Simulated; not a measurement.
Level of theory: DFT PBE, scalar-relativistic, plane waves, PAW. Settings: cutoff 420 eV, Γ-centred meshes spaced at most about 0.3 Å⁻¹, and about 0.25 Å⁻¹ or finer for metals (2π included), Gaussian smearing. Collinear spin in cells that started with moments and kept them past the coarse steps, no spin elsewhere.

Temperature and zero-point effects are left out.

Two forms of EuMg₂ were relaxed alike.

A. (site moments Eu 6.9 μB)

```cif
data_structure
_symmetry_space_group_name_H-M 'P6/mmm'
_symmetry_Int_Tables_number 191
_cell_length_a 5.3928
_cell_length_b 5.3928
_cell_length_c 3.4309
_cell_angle_alpha 90.000
_cell_angle_beta 90.000
_cell_angle_gamma 120.000
_cell_volume 86.41
loop_
_atom_site_label
_atom_site_type_symbol
_atom_site_symmetry_multiplicity
_atom_site_Wyckoff_symbol
_atom_site_fract_x
_atom_site_fract_y
_atom_site_fract_z
_atom_site_occupancy
Eu1 Eu 1 a 0.00000 0.00000 0.00000 1
Mg1 Mg 2 d 0.33333 0.66667 0.50000 1
```

B. (site moments Eu 6.9 μB)

```cif
data_structure
_symmetry_space_group_name_H-M 'F-43m'
_symmetry_Int_Tables_number 216
_cell_length_a 7.4462
_cell_length_b 7.4462
_cell_length_c 7.4462
_cell_angle_alpha 90.000
_cell_angle_beta 90.000
_cell_angle_gamma 90.000
_cell_volume 412.85
loop_
_atom_site_label
_atom_site_type_symbol
_atom_site_symmetry_multiplicity
_atom_site_Wyckoff_symbol
_atom_site_fract_x
_atom_site_fract_y
_atom_site_fract_z
_atom_site_occupancy
Eu1 Eu 4 a 0.00000 0.00000 0.00000 1
Mg1 Mg 4 d 0.25000 0.25000 0.75000 1
Mg2 Mg 4 b 0.50000 0.00000 0.00000 1
```

Task: Which would you expect to be lower, and how large is the difference?

Result: A is lower, by 273 meV/atom. A has space group P6/mmm (No. 191), 28.8 Å³/atom and no gap on its mesh; B has space group F-43m (No. 216), 34.4 Å³/atom and no gap. Counting all near atoms (those within 1.25 times the shortest distance at each site; a plus sign parts nearer from farther groups; a slash parts the counts of unlike sites), A has Eu 14, Mg 3+8 and B has Eu 4+6, Mg 8/4+6. The denser one is the lower, and pressure would at first widen the difference. Both come from invented guesses. The part of the Crystallography Open Database at hand lists EuMg2 in space group No. 194, which no cell shown has.

The 4f shell of Eu is treated without a Hubbard U, which places its levels poorly. The magnetic state reached may not be the lowest. Cells relaxed within their symmetry can be saddle points. Some candidate types were left out of the draw beforehand, so a known form may be missing.

Run times: of two of the runs behind this (PBE cell relaxation; inputs of 3 atoms), the shorter took 3 min of wall time and the longer 3.1 min, on one thread of AMD EPYC 7R43 (Zen 3) or Arm Neoverse V2. Launch command: `dft run input.yaml --threads 1 --pin off --max-ram 2560MiB --backend cpu --events-out ev --progress --plain --runs-dir out`. The hosts were shared, and the program was a development build.
